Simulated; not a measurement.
## Cs2TiCl6: single run

Input:

```yaml
crystal:
  lattice:
    - [0.0, 5.175589, 5.175589]
    - [5.175589, 0.0, 5.175589]
    - [5.175589, 5.175589, 0.0]
  atoms:
    - { symbol: Cs, position: [0.25, 0.25, 0.25] }
    - { symbol: Cs, position: [0.75, 0.75, 0.75] }
    - { symbol: Ti, position: [0.0, 0.0, 0.0] }
    - { symbol: Cl, position: [0.2306, 0.7694, 0.2306] }
    - { symbol: Cl, position: [0.2306, 0.7694, 0.7694] }
    - { symbol: Cl, position: [0.7694, 0.2306, 0.7694] }
    - { symbol: Cl, position: [0.7694, 0.2306, 0.2306] }
    - { symbol: Cl, position: [0.2306, 0.2306, 0.7694] }
    - { symbol: Cl, position: [0.7694, 0.7694, 0.2306] }
  symmetry: { tolerance: 0.0003 }
kpoints:
  mp_grid: { grid: [3, 3, 3], shift: [0, 0, 0] }
magnetization:
  spin_polarized: false
scf:
  occupations: { method: fermi_dirac }
hamiltonian:
  pseudopotentials: { kind: paw }
  xc: pbe
basis:
  ecutwfc: 420
  ecutrho_ratio: 12
output:
  forces: true
  stress: true
  eigenvalues: true
```

Run with:

```bash
dft run input.yaml --threads 1 --pin off --max-ram 2560MiB --backend cpu --events-out ev --progress --plain --runs-dir out
```

Origin of the cell: a known structure type with other elements, at an estimated volume, so it need not be a known compound.

The smearing width isn't typed, so it takes its default of 0.1 eV.

Output (shortened):

```
SCF iter   1: F=—  HF=-20334.913123 eV  Δρ=4.69e-4  dr2=3.69e-4
SCF iter   2: F=—  HF=-20334.913102 eV  Δρ=2.77e-4  dr2=1.30e-4
SCF iter   3: F=—  HF=-20334.913175 eV  Δρ=1.68e-4  dr2=6.19e-5
SCF iter   4: F=—  HF=-20334.913120 eV  Δρ=5.43e-5  dr2=1.77e-5
SCF iter   5: F=—  HF=-20334.913122 eV  Δρ=2.87e-5  dr2=5.40e-6
SCF iter   6: F=-20334.913123 eV  HF=-20334.913123 eV  Δρ=3.88e-6  dr2=7.47e-8
SCF 1 converged in 6 iterations: F = -20334.913123 eV  dr2 = 7.47e-8
SCF converged after 6 iterations
Free energy (F): -20334.913123 eV
Harris-Foulkes:  -20334.913123 eV  (|F-HF|=5.83e-8)
Internal energy: -20334.913038 eV  (E = F + TS)
E sigma→0 (E₀):  -20334.913080 eV
Entropy (-TS):   -0.000085 eV (-0.009 meV/atom)
Fermi energy:    3.143909 eV
--- Per-component energies (eV) ---
  E_band       = -508.951517
  E_kinetic    = 1520.550666
  E_local      = -3884.682121  (includes V_loc(G=0)·N_el)
  E_nonlocal   = 234.904002
  E_hartree    = 1458.761632
  E_xc         = -1090.242308
  E_vxc        = -1108.603943  (∫ρ·V_xc dr)
  E_paw        = -15133.597209  (= ΣΔE_a)
  E_vpaw       = -188.644360  (= ΣTr[D̂ρ^β])
  E_aug_tail   = -0.000003  (compensation charges beyond the density's cutoff)
  E_ewald      = -3440.607697
  E_smearing   = -0.000085  (= −TS)
  Σ components = -20334.913123   (vs F -20334.913123, Δ=0.00e0)
--- Forces (eV/Å), atoms counted from 1 ---
  atom   1  Cs     0.000000     0.000000     0.000000
  atom   2  Cs     0.000000    -0.000000     0.000000
  atom   3  Ti    -0.000000     0.000000     0.000000
  atom   4  Cl    -0.000000    -0.296553    -0.000000
  atom   5  Cl     0.296553     0.000000     0.000000
  atom   6  Cl    -0.000000     0.296553     0.000000
  atom   7  Cl    -0.296553     0.000000    -0.000000
  atom   8  Cl    -0.000000     0.000000    -0.296553
  atom   9  Cl    -0.000000    -0.000000     0.296553
  max |Σ_I F_I| component: 1.67e-16 eV/Å
--- Stress (GPa, compression-positive) ---
        0.018276      -0.000000      -0.000000
       -0.000000       0.018276       0.000000
        0.000000       0.000000       0.018276
  P = ⅓ Tr σ = 0.0183 GPa (0.183 kbar)
```

Time: 7.6 s on 1 thread of Intel(R) Xeon(R) Platinum 8375C CPU @ 2.90GHz (Ice Lake) (shared host), peak memory 1.1 GiB, from the program's own first density.
